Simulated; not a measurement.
The guess for Ge4As was made by a generator: random cell by space group and Wyckoff sites (Pmmm, No. 47). The dimensions are guesses.

```yaml
crystal:
  lattice:
    - [4.15315, 0.00000, 0.00000]
    - [0.00000, 4.37587, 0.00000]
    - [0.00000, 0.00000, 6.67227]
  atoms:
    - { symbol: Ge, position: [0.24507, 0.00000, 0.70674] }
    - { symbol: Ge, position: [0.24507, 0.00000, 0.29326] }
    - { symbol: Ge, position: [0.75493, 0.00000, 0.70674] }
    - { symbol: Ge, position: [0.75493, 0.00000, 0.29326] }
    - { symbol: As, position: [0.50000, 0.50000, 0.50000] }
```

These are results of an electronic-structure code, DFT PBE, scalar-relativistic, plane waves, PAW, not measurements. Cutoff 420 eV, Gaussian smearing, Γ-centred meshes. Cell and atoms relax first on a coarse mesh and then on a finer one. In between, the cell is made exact in the group found at 0.06 Å. In metals the finer mesh still leaves noise of several meV/atom or more. The steps can't lower the symmetry of their start. No spin polarisation.

A guess keeps its type if space group and coordination stay and the shape of the cell changes little (axis ratios within about 15 %, angles within 6°); the volume may change.

Q: Does this structure survive the relaxation?

A: It doesn't keep its type. The symmetry stays Pmmm (No. 47). The volume per atom shrinks by 7.2 %, from 24.3 to 22.5 Å³. The shortest distance goes from 2.04 Å (Ge–Ge) to 2.61 Å (Ge–Ge). Counting neighbours within 15 % of an atom's shortest distance, the start has As 8, Ge 2 and the end As 8, Ge 5. In detail, at the end Ge has 2 Ge at 2.61–2.62 Å, 2 As at 2.78 Å and 2 Ge at 2.97–3.12 Å; As has 8 Ge at 2.78 Å and 2 As at 3.51 Å.

```yaml
crystal:
  lattice:
    - [3.51241, 0.00000, 0.00000]
    - [0.00000, 5.58170, 0.00000]
    - [0.00000, 0.00000, 5.73882]
  atoms:
    - { symbol: Ge, position: [0.00000, 0.76592, 0.22791] }
    - { symbol: Ge, position: [0.00000, 0.76592, 0.77209] }
    - { symbol: Ge, position: [0.00000, 0.23408, 0.22791] }
    - { symbol: Ge, position: [0.00000, 0.23408, 0.77209] }
    - { symbol: As, position: [0.50000, 0.50000, 0.50000] }
```

Energies over the elements count from the elements' standard structures at the same level, with no fitted energy shifts.

Q: At what energy does it end?

A: +0.38 eV/atom. It can't be a ground state, since the elements alone are lower.

The last run used a 12×8×8 mesh (in the run's order of axes) for its 5-atom cell and Gaussian smearing of 0.10 eV. The cell is a metal run without spin; a magnetic state may lie lower. The reference form of As is held partly by dispersion forces, which this level lacks. A structure relaxed within its symmetry needn't be a true minimum. Another cell of Ge4As relaxed alike, in I4/mmm, lies 78 meV/atom lower, so this cell isn't the stable form at this level.

Wall times with 5 atoms in the input, where recorded: PBE single point, 8.2 s; PBE cell relaxation (5 runs), 45 s to 11 min each. They ran on one thread of Intel Xeon Platinum 8259CL (Skylake/Cascade Lake). Launch command: `dft run input.yaml --threads 1 --pin off --max-ram 2560MiB --backend cpu --events-out ev --progress --plain --runs-dir out`. The times give a sense of scale, and aren't a controlled comparison. The hosts were shared, so the times are rough. The program was a development build.
